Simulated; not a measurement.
A trial form of Ta₂SN₄

The calculation used DFT PBE, scalar-relativistic, plane waves, PAW. Cutoff 420 eV, Gaussian smearing, Γ-centred meshes. Cell and atoms relax first on a coarse mesh, the cell is then made exact in the group found at 0.06 to 0.08 Å, and last on a converged mesh; the steps can't lower the symmetry of their start. No spin polarisation.

The cell of Ta₂SN₄ is invented: species swapped into a database cell of LiCo2O4 (P-1, No. 2), with S on the Li sites, Ta on the Co sites and N on the O sites. Its size is a rough estimate.

Space group P-1 (No. 2). a = 3.236 Å, b = 5.690 Å, c = 5.722 Å, α = 71.27°, β = 89.74°, γ = 88.53°
```csv
atom,site,symmetry,x,y,z
Ta,1g,-1,0.0000,0.5000,0.5000
Ta,1f,-1,0.5000,0.0000,0.5000
S,1a,-1,0.0000,0.0000,0.0000
N,2i,1,0.5187,0.7561,0.2868
N,2i,1,0.0130,0.7861,0.7058
```

Energies over the elements count from the elements' standard structures at the same level (N₂ as a molecule), with no fitted energy shifts.

**Question.** Which structure results?

**Answer.** The symmetry goes from P-1 (No. 2) to P2/m (No. 10). The volume per atom grows by 2.9 %, from 14.2 to 14.7 Å³. The shortest distance goes from 2.12 Å (Ta–N) to 1.85 Å (S–N). The end is written in a standard setting, so origin, axes and order of atoms can differ from the start's. Conventional cell: a = 5.497 Å, b = 3.090 Å, c = 6.256 Å, β = 105.1°. Ta on its first site is surrounded by 4 N at 2.06 Å, 2 N at 2.19 Å and 6 Ta at 3.09–3.15 Å; around Ta on its second site lie 6 N at 2.03–2.13 Å and 6 Ta at 3.09–3.15 Å; S has 2 N at 1.85 Å; N on its first site is surrounded by 3 Ta at 2.03–2.06 Å; around N on its second site lie 1 S at 1.85 Å and 3 Ta at 2.13–2.19 Å.

```yaml
crystal:
  lattice:
    - [5.49663, 0.00000, 0.00000]
    - [0.00000, 3.08968, 0.00000]
    - [-1.62727, 0.00000, 6.04096]
  atoms:
    - { symbol: Ta, position: [0.50000, 0.00000, 0.50000] }
    - { symbol: Ta, position: [0.00000, 0.50000, 0.50000] }
    - { symbol: S, position: [0.00000, 0.00000, 0.00000] }
    - { symbol: N, position: [0.62842, 0.50000, 0.33999] }
    - { symbol: N, position: [0.37158, 0.50000, 0.66001] }
    - { symbol: N, position: [0.89510, 0.00000, 0.69379] }
    - { symbol: N, position: [0.10490, 0.00000, 0.30621] }
```

**Question.** Give its energy and gap.

**Answer.**

* Energy over the elements: −0.21 eV/atom
* Gap on the 6×10×6 mesh of the 7-atom cell: 0 eV (a metal)

The last run used Gaussian smearing of 0.10 eV. Spin–orbit coupling, which can matter for Ta, is left out. The reference form of S is held partly by dispersion forces, which this level lacks. Symmetry constrained the relaxation, so the result can be a saddle point. Another cell of the same search, in P1, lies 106 meV/atom lower, so this cell isn't the stable form at this level.

Wall-clock times with 7 atoms in the input, where recorded: PBE single point (2 runs), 87 to 89 s each; PBE cell relaxation (3 runs), 2.5 to 12 min each. They ran on one thread of Intel Xeon at 2.5 GHz (Skylake/Cascade Lake). Launch command: `dft run input.yaml --threads 1 --pin off --max-ram 2560MiB --backend cpu --events-out ev --progress --plain --runs-dir out`. The times give a sense of scale, and aren't a controlled comparison. The hosts were shared, and the program was a development build.
